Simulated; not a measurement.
# Transmission past a defect: armchair SiC nanoribbon (N = 5, H edges), Fe in place of one C, part 2 of 4

What does the defect do to the conductance?

DFT PBE, plane waves, PAW; relaxation of a wire's period (the session's first sound run).

So far. Step 2 (Relaxing the period): The cell's length comes to 5.403 Å with spin left out.

**3. The wire at its relaxed period**

This step: DFT PBE, plane waves, PAW; channels and complex bands of a perfect wire.

At the relaxed period the Bloch states of the perfect wire are found at each energy: those that move forward count the open channels, and those that decay describe how a disturbance dies away inside the wire itself. An energy step of 0.035 eV is under the 0.039 eV that the program asks for its thermal average at 300 K.

File input.yaml:

```yaml
crystal:
  lattice:
    - [15.66, 0.0, 0.0]
    - [0.0, 7.0, 0.0]
    - [0.0, 0.0, 5.4028416522]
  atoms:
    - { symbol: Si, position: [0.305839606, 0.5, 0.007676056] }
    - { symbol: Si, position: [0.500008111, 0.5, 0.000966042] }
    - { symbol: Si, position: [0.694176616, 0.5, 0.007676056] }
    - { symbol: C, position: [0.303635706, 0.5, 0.330669961] }
    - { symbol: C, position: [0.500008111, 0.5, 0.332718261] }
    - { symbol: C, position: [0.696380516, 0.5, 0.330669961] }
    - { symbol: H, position: [0.242224268, 0.5, 0.425996358] }
    - { symbol: H, position: [0.757791954, 0.5, 0.425996358] }
    - { symbol: Si, position: [0.400863003, 0.5, 0.499695736] }
    - { symbol: Si, position: [0.599153219, 0.5, 0.499695736] }
    - { symbol: C, position: [0.401598366, 0.5, 0.831961249] }
    - { symbol: C, position: [0.598417856, 0.5, 0.831961249] }
    - { symbol: H, position: [0.223021076, 0.5, 0.8712367] }
    - { symbol: H, position: [0.776995146, 0.5, 0.8712367] }
kpoints:
  mp_grid: { grid: [1, 1, 15] }
scf:
  occupations: { method: fermi_dirac, width: 0.05 }
hamiltonian:
  xc: pbe
output:
  transmission:
    e_range: [-1.26, 1.26]
    de: 0.035
    kmesh: [1, 1]
    reduced_basis: true
    leads: [[0, 0]]
basis:
  ecutwfc: "350 eV"
```

The run is started by

```console
$ dft run input.yaml --threads 4 --pin off --max-ram 16384MiB --backend cpu --events-out ev --progress --plain --runs-dir out
```

Numbers of over 12 decimals in the logs are rounded to 6 here.

The program printed:

```text
Warning: basis.ecutwfc = 350 eV is below the records' recommended 420 eV, and the density's cutoff is lower with it unless basis.ecutrho_ratio is high enough to keep the records' density cutoff: compare with a run at a higher cutoff
[...]
Crystal: 14 atoms, lattice volume = 592.260 Å³
Basis set: ecut = 350 eV, 8787 PW (Γ)
Bands: 36, of which v1, the nominal top of the filled ones, is band 22 counted from 1 (21 counted from 0)
Symmetry: 4 space group operations
[...]
k-points: 8 of 15 (time reversal used)
[...]
SCF iter   1: F=—  HF=-4493.010511 eV  |F-HF|=—  |Δ(HF+E_count)|=         —  Δρ=2.15e-3  dr2=3.64e-2  ethr=1.77e-3  ⟨swp⟩=9.0  Hψ=1789  notcnv=0  defer=9
[...]
SCF iter   8: F=-4493.026680 eV  HF=-4493.026680 eV  |F-HF|=1.07e-8  |Δ(HF+E_count)|=   1.52e-7  Δρ=1.75e-6  dr2=1.69e-8  ethr=2.27e-10  ⟨swp⟩=13.4  Hψ=1442  notcnv=0
SCF 1 converged in 8 iterations: F = -4493.026680 eV  dr2 = 1.69e-8
[...]
transmission: 7 of 42 steps passed
transmission: 14 of 42 steps passed
[...]
transmission: 42 of 42 steps passed
Second SCF, for the conductance: iteration 1, dr2 3.819e-8 eV
Second SCF, for the conductance: iteration 2, dr2 9.496e-9 eV
Second SCF, for the conductance: iteration 3, dr2 1.905e-9 eV
transmission: 7 of 42 steps passed
transmission: 14 of 42 steps passed
[...]
transmission: 42 of 42 steps passed
SCF converged after 8 iterations
Free energy (F): -4493.026680 eV
[...]
Internal energy: -4493.026680 eV  (E = F + TS)
E sigma→0 (E₀):  -4493.026680 eV
Fermi energy:    -1.041663 eV
[...]
--- Band table (eV; the first three rows and the last of 8) ---
  k-point 0: bands = [... 18 lower, -4.0571, -3.0455, -2.6456, -2.1349, 0.0607, 0.2618, 0.8669, 1.0758, ... 10 higher]
  k-point 1: bands = [... 18 lower, -4.0881, -3.0423, -2.7201, -2.1856, 0.0982, 0.3544, 0.8854, 1.0421, ... 10 higher]
  k-point 2: bands = [... 18 lower, -4.1860, -3.0562, -2.8930, -2.3263, 0.2014, 0.5881, 0.9429, 0.9655, ... 10 higher]
  k-point 7: bands = [... 18 lower, -4.4426, -3.8317, -3.4581, -2.8389, 0.2859, 1.0838, 1.7310, 1.7586, ... 10 higher]
--- Transmission ---
  basis      : 799 plane waves across, 7 finite elements along
  points     : 1, standing for a mesh of 1 x 1
  filling    : by a second SCF (3 iterations) under fermi_dirac of width 0.025852 eV on a mesh of 1 x 1 x 19, whose Fermi level is -1.039093 eV
  energies   : 73 from -1.260000 to 1.260000 eV about the Fermi level, 0.035000 eV apart; the leads are filled to 0.000000 eV, and channels, transmission and decay are at 0.000000 eV
  crystal 0  : C5H4Si5, at the sites [0, 0], period 5.4028 Å: whole cells are its period
    offset         : up to 0.0000 Å between an atom of the period and one for which it stands
    filled         : 3.8 meV over the level at which it is neutral
    channels       : 0.000000e0 a spin
    conductance    : none, the energies end too early or step too widely for 300 K: set another output.transmission.e_range or a lower de, or, where they end at an eighth of basis.ecutwfc, a higher one
    slowest decay  : 0.2155 /Å at (0.0000, 0.0000)
```

Elapsed: 3.4 min, on 4 threads of Arm Neoverse V2, shared host; peak memory 1.5 GiB; 12 min of CPU time.

Reading the cycles: dr2 is the Hartree energy of the density residual (eV), the measure of convergence; HF is the Harris–Foulkes estimate of the energy, which meets the free energy F at convergence.

Numbers from this step:

```
channels at the energy nearest the Fermi level, one spin        : 0
slowest decay in the lead at the energy nearest the Fermi level : 0.2155 Å⁻¹
band gap                                                        : 2.196 eV
```

The open channels of the lead, one spin by energy, zero at the Fermi level:

```
energy (eV)  open channels of the lead, one spin
      -1.26                                    1
      -1.19                                    1
      -1.12                                    1
      -1.05                                    0
      -0.98                                    0
      -0.91                                    0
      -0.84                                    0
      -0.77                                    0
      -0.70                                    0
      -0.63                                    0
      -0.59                                    0
      -0.53                                    0
      -0.46                                    0
      -0.39                                    0
      -0.32                                    0
      -0.24                                    0
      -0.17                                    0
      -0.10                                    0
      -0.04                                    0
       0.00                                    0
       0.04                                    0
       0.10                                    0
       0.17                                    0
       0.24                                    0
       0.32                                    0
       0.39                                    0
       0.46                                    0
       0.53                                    0
       0.59                                    0
       0.63                                    0
       0.70                                    0
       0.77                                    0
       0.84                                    0
       0.91                                    0
       0.98                                    0
       1.05                                    0
       1.12                                    1
       1.19                                    1
       1.26                                    1
```

The slowest values at each energy, most degenerate partners merged, listed up to 1.5 1/Å. Im kz of the slowest decaying states against energy, zero at the Fermi level:

```
energy (eV)  decay 1 (Å⁻¹)  decay 2 (Å⁻¹)  decay 3 (Å⁻¹)  decay 4 (Å⁻¹)
      -1.26          0.150          0.371          0.378          0.403
      -1.16          0.166          0.372          0.380          0.407
      -1.05         0.0767          0.179          0.373          0.381
      -0.94          0.130          0.189          0.373          0.382
      -0.84          0.164          0.198          0.373          0.383
      -0.77          0.182          0.203          0.373          0.383
      -0.67          0.203          0.208          0.373          0.383
      -0.56          0.213          0.220          0.372          0.383
      -0.46          0.216          0.234          0.371          0.383
      -0.35          0.217          0.244          0.369          0.382
      -0.24          0.218          0.253          0.368          0.381
      -0.14          0.218          0.259          0.366          0.380
      -0.04          0.216          0.263          0.364          0.378
       0.00          0.216          0.264          0.363          0.377
       0.04          0.215          0.264          0.362          0.376
       0.14          0.211          0.265          0.359          0.374
       0.24          0.207          0.262          0.356          0.372
       0.35          0.201          0.258          0.353          0.369
       0.46          0.194          0.250          0.349          0.360
       0.56          0.186          0.239          0.343          0.345
       0.67          0.176          0.224          0.323          0.340
       0.77          0.165          0.203          0.301          0.335
       0.84          0.155          0.184          0.284          0.332
       0.94          0.139          0.148          0.255          0.326
       1.05         0.0860          0.119          0.220          0.321
       1.16         0.0925          0.174          0.314          0.334
       1.26         0.0493          0.105          0.307          0.328
```

By hand: a barrier of this wire, of length L, would pass T ∝ exp(−2κL) at this energy; with κ = 0.215 Å⁻¹ one decade takes ln 10 / (2κ) = 5.34 Å.

At the computed energy nearest the Fermi level there are 0 channels a spin; the gap is 2.20 eV.

(Continued in part 3 of 4.)

[Logs are printed without paths, hosts, clocks, repeated set-up lines and the standing remarks that a program may print on its own settings, such as how far it seeks lower states.]

[Hosts, paths, dates, database ids (printed as entryN), source tags and the programs' standing remarks are cut or masked in the printed files.]
